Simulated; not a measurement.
Energy ranking of Li2TaO2 structures

The calculation used an electronic-structure code, DFT PBE, scalar-relativistic, plane waves, PAW. All cells share a 420 eV cutoff and Γ-centred k meshes spaced at most about 0.3 Å⁻¹ (about 0.25 or finer for metals, 2π included). Spin is collinear in cells that carry moments; the others ran without spin or lost their moments.

Energies over the elements count from the elements' standard structures at the same level (O₂ as a molecule), with no fitted energy shifts.

All energies are static (0 K, no zero-point motion). Larger cells and other orderings weren't all tried, so the list isn't exhaustive. Weakly bound directions are ill-defined at this level, which has no dispersion term (P-3m1), and this can change margins and order among such cells. Spin–orbit coupling, which can matter for Ta, is left out. In P-3m1, P4/mmm at 12.6 Å³/atom, P6/mmm, P4/mmm at 8.6 Å³/atom, I4/mmm at 8.7 Å³/atom and others an odd number of electrons in the primitive cell allows no gap without spin; a larger cell or a magnetic state could open one. A magnetic state wasn't ruled out in cells without spin, among them P-3m1, P4/mmm at 12.6 Å³/atom, P6/mmm, P4/mmm at 8.6 Å³/atom, I4/mmm at 8.7 Å³/atom and others. The magnetic state reached may not be the lowest.

Invented guesses were relaxed alike, and ends that match in structure, energy and magnetic state were merged. ΔE counts from the first row. Coordination counts O atoms around Li and Ta (those within 1.25 times the shortest such distance or 1.15 times the sum of covalent radii; the shortest distance is added where it is long for a bond; a slash parts the counts of unlike sites). The ends were matched against large subsets of the Crystallography Open Database and the Materials Project, so a missing match doesn't prove that a structure is unreported.

```
#            reached from  type and space group  atoms  Å³/atom                        coordination  ΔE (meV/atom)  gap on mesh (eV)           moments  in databases
1   YbMn2Sb2 type (P-3m1)       P-3m1 (No. 164)      5     11.7                          Li 3, Ta 6              0              0.00              none      no match
2             random cell      P4/mmm (No. 123)      5     12.6                          Li 2, Ta 4            120              0.00              none      no match
3             random cell      P6/mmm (No. 191)      5      9.7                          Li 2, Ta 6            507              0.00              none      no match
4  CeMg2Si2 type (P4/mmm)      P4/mmm (No. 123)      5      8.6                          Li 4, Ta 8            521              0.00              none      no match
5  TmSi2Pt2 type (I4/mmm)      I4/mmm (No. 139)      5      8.7                          Li 4, Ta 8            541              0.00              none      no match
6   DyFe2B2 type (I4/mmm)      I4/mmm (No. 139)      5      8.9                          Li 4, Ta 8            845              0.00              none      no match
7    Sr2ZnP2 type (P-6m2)       P-6m2 (No. 187)      5     12.9  Li 6 from 2.4 Å/6 from 2.7 Å, Ta 6           1899              0.00  parallel, 0.4 μB      no match
```

The lowest: Space group P-3m1 (No. 164), trigonal, a = 2.865 Å, c = 8.214 Å. Around Li lie 3 O at 1.95 Å, 6 Li at 2.87 Å and 3 Ta at 3.01 Å; Ta has 6 O at 2.23 Å, 6 Ta at 2.87 Å and 6 Li at 3.01 Å; around O lie 3 Li at 1.95 Å and 3 Ta at 2.23 Å. Its energy over the elements is −1.74 eV/atom. A negative formation energy is needed for stability but isn't enough: competing phases decide. An observed structure of this formula, if there is one, may be missing.

Space group P-3m1 (No. 164). a = 2.865 Å, b = 2.865 Å, c = 8.214 Å, α = 90.00°, β = 90.00°, γ = 120.00°
```json
{"atom": "Li", "site": "2d", "symmetry": "3m.", "x": "0.6667", "y": "0.3333", "z": "0.3058"}
{"atom": "Ta", "site": "1a", "symmetry": "-3m.", "x": "0.0000", "y": "0.0000", "z": "0.0000"}
{"atom": "O", "site": "2d", "symmetry": "3m.", "x": "0.6667", "y": "0.3333", "z": "0.8188"}
```

The second: Space group P4/mmm (No. 123), tetragonal, a = 4.088 Å, c = 3.777 Å. Li has 2 O at 1.89 Å and 4 Ta at 2.78 Å; Ta is surrounded by 4 O at 2.04 Å and 8 Li at 2.78 Å; around O lie 2 Li at 1.89 Å and 2 Ta at 2.04 Å. Counting O atoms around Li and Ta, the first has Li 3, Ta 6 and the second has Li 2, Ta 4. Cells relaxed within their symmetry can be saddle points.

```xyz
5
Lattice="4.0884 0.0000 0.0000 0.0000 4.0884 0.0000 0.0000 0.0000 3.7773" Properties=species:S:1:pos:R:3 pbc="T T T"
Li    2.0442    0.0000    0.0000
Li    0.0000    2.0442    0.0000
Ta    2.0442    2.0442    1.8887
O     2.0442    0.0000    1.8887
O     0.0000    2.0442    1.8887
```

Some candidate types were left out of the draw beforehand, so a known form may be missing.
